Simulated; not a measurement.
A trial cell of TiMoSe3, before relaxation:

```cif
data_structure
_symmetry_space_group_name_H-M 'P 1'
_symmetry_Int_Tables_number 1
_cell_length_a 3.4500
_cell_length_b 3.4500
_cell_length_c 10.4000
_cell_angle_alpha 90.000
_cell_angle_beta 90.000
_cell_angle_gamma 120.000
_cell_volume 107.20
loop_
_atom_site_label
_atom_site_type_symbol
_atom_site_fract_x
_atom_site_fract_y
_atom_site_fract_z
_atom_site_occupancy
Ti1 Ti 0.00000 0.00000 0.46500 1
Mo1 Mo 0.66667 0.33333 0.16200 1
Se1 Se 0.66667 0.33333 0.60000 1
Se2 Se 0.33333 0.66667 0.32400 1
Se3 Se 0.33333 0.66667 0.00000 1
```

These are results of an electronic-structure code, DFT PBE, scalar-relativistic, plane waves, PAW, not measurements. Cutoff 420 eV, Gaussian smearing, Γ-centred meshes. Cell and atoms relax first on a coarse mesh, the cell is then made exact in the group found at 0.06 to 0.08 Å, and last on a converged mesh; the steps can't lower the symmetry of their start. Collinear spin, starting moments Ti 1.0; Mo 1.0 μB.

A guess keeps its type if space group and coordination stay and the shape of the cell changes little (axis ratios within about 15 %, angles within 6°); the volume may change.

**Question.** Does it keep its structure type, or change into something else?

**Answer.** It keeps its type. The symmetry stays P3m1 (No. 156). The volume per atom shrinks by 1.0 %, from 21.4 to 21.2 Å³. The shortest distance goes from 2.44 Å (Ti–Se) to 2.49 Å (Ti–Se). The ratio c/a of the conventional cell changes by a factor of 1.02. Counting neighbours within 15 % of an atom's shortest distance, the start has Mo 6, Se 3/6, Ti 6 and the end Mo 6, Se 3/6, Ti 6.

The last run used collinear spin, a 12×12×4 mesh (in the run's order of axes) for its 5-atom cell and Gaussian smearing of 0.10 eV. Weakly bound directions are ill-defined at this level, which has no dispersion term. The magnetic state reached may not be the lowest. Symmetry constrained the relaxation, so the result can be a saddle point. Another cell of the same search, in P-1, lies 107 meV/atom lower, so this cell isn't the stable form at this level.

In counts of neighbours, a slash parts the counts of unlike sites.

Timing: 4 of the runs behind this (PBE cell relaxation; inputs of 5 to 10 atoms) took 74 s to 8.2 min of wall time each, on 1 to 4 threads of Intel Xeon at 2.7 GHz. Launch command of the longest: `dft run input.yaml --threads 1 --pin off --max-ram 2560MiB --backend cpu --events-out ev --progress --plain --runs-dir out`. The hosts were shared, and the program was a development build.
